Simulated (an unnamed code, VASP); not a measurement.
GaN in VASP and in the unnamed code

File POSCAR:

```
GaN
1.0
    3.2384901340      0.0000000000      0.0000000000
   -1.6192450670      2.8046147259      0.0000000000
    0.0000000000      0.0000000000     21.5600000000
Ga N
1 1
Direct
    0.3333333333      0.6666666667      0.6542400182
    0.0000000000      0.0000000000      0.6546255316
```

INCAR.step1

```
SYSTEM = GaN
PREC = Accurate
ENCUT = 520
ISMEAR = 0
SIGMA = 0.04
LREAL = .FALSE.
LASPH = .TRUE.
NELM = 100
LDIPOL = .TRUE.
IDIPOL = 3
DIPOL = 0.5 0.5 0.654
NBANDS = 16
GGA = PE
ALGO = Normal
EDIFF = 1E-4
LWAVE = .TRUE.
LCHARG = .FALSE.
```

INCAR.step2

```
SYSTEM = GaN
PREC = Accurate
ENCUT = 520
EDIFF = 1E-6
ISMEAR = 0
SIGMA = 0.04
LREAL = .FALSE.
LASPH = .TRUE.
NELM = 100
ALGO = Normal
ISIF = 2
LWAVE = .FALSE.
LCHARG = .TRUE.
LDIPOL = .TRUE.
IDIPOL = 3
DIPOL = 0.5 0.5 0.654
METAGGA = R2SCAN
LMIXTAU = .TRUE.
LUSE_VDW = .TRUE.
IVDW_NL = 2
BPARAM = 11.95
CPARAM = 0.0093
LELF = .TRUE.
LVHAR = .TRUE.
LVACPOTAV = .TRUE.
NBANDS = 16
ISTART = 1
```

File KPOINTS:

```
Automatic mesh
0
G
  12 12 1
  0 0 0
```

Input for the unnamed code:

```yaml
crystal:
  lattice:
    - [3.238490134, 0.0, 0.0]
    - [-1.619245067, 2.8046147259, 0.0]
    - [0.0, 0.0, 21.56]
  atoms:
    - { symbol: Ga, position: [0.3333333333, 0.6666666667, 0.6542400182] }
    - { symbol: "N", position: [0.0, 0.0, 0.6546255316] }
basis:
  ecutwfc: 500
kpoints:
  mp_grid: { grid: [12, 12, 1] }
hamiltonian:
  xc: r2scan
  dispersion: rvv10
  pseudopotentials: { kind: paw, paw: { folder: soft_1 } }
scf:
  occupations: { method: gaussian, width: 0.04 }
  n_extra_bands: 6
  max_iter: 160
output:
  forces: true
  eigenvalues: true
efield:
  axis: 3
  dipole_correction: true
```

Alike in both runs: task single point; functional r2SCAN; dispersion rVV10; k mesh 12 × 12 × 1; occupations gaussian, width 0.04 eV; no spin polarisation.

```csv
,VASP,unnamed code
version,VASP 6.6.1,unnamed code
potentials or method,"VASP PAW PBE potentials, release 64 (Ga_d, N)","scalar-relativistic, plane waves, PAW"
plane-wave cutoff (eV),520,500
valence electrons in the cell,18,18
```

VASP gave:

| Property | Result |
| --- | --- |
| gap on the k mesh at the Fermi level (eV) | 2.40 |
| least direct gap on the mesh (eV) | 2.69 |
| rms of the force components (eV/Å) | 0.012 |

**Question.** Which values does the unnamed code return?

**Answer.** gap on the k mesh at the Fermi level (eV): 2.40; least direct gap on the mesh (eV): 2.71; rms of the force components (eV/Å): 0.021.

Atom by atom the forces differ by 0.009 eV/Å (rms over components). With one functional, cell and mesh, what is left measures potentials, basis and numerics.

Caveats: the PAW data sets were made with another functional, which shifts forces and pressure a little (VASP). r2SCAN opens gaps a little over a GGA but as a rule still falls short of measured ones.

Time and hardware:

- unnamed code: 17 s of wall time on 2 threads of an Intel Xeon Platinum 8375C (Ice Lake), started by `dft run input.yaml --threads 2 --pin off --max-ram 5120MiB --backend cpu --events-out ev --progress --plain --runs-dir out`.

Each time is that of a single run on a host shared with other jobs, which can slow it. A run may also have computed things that aren't shown. The unnamed code was a development build. These times show the scale of the cost.
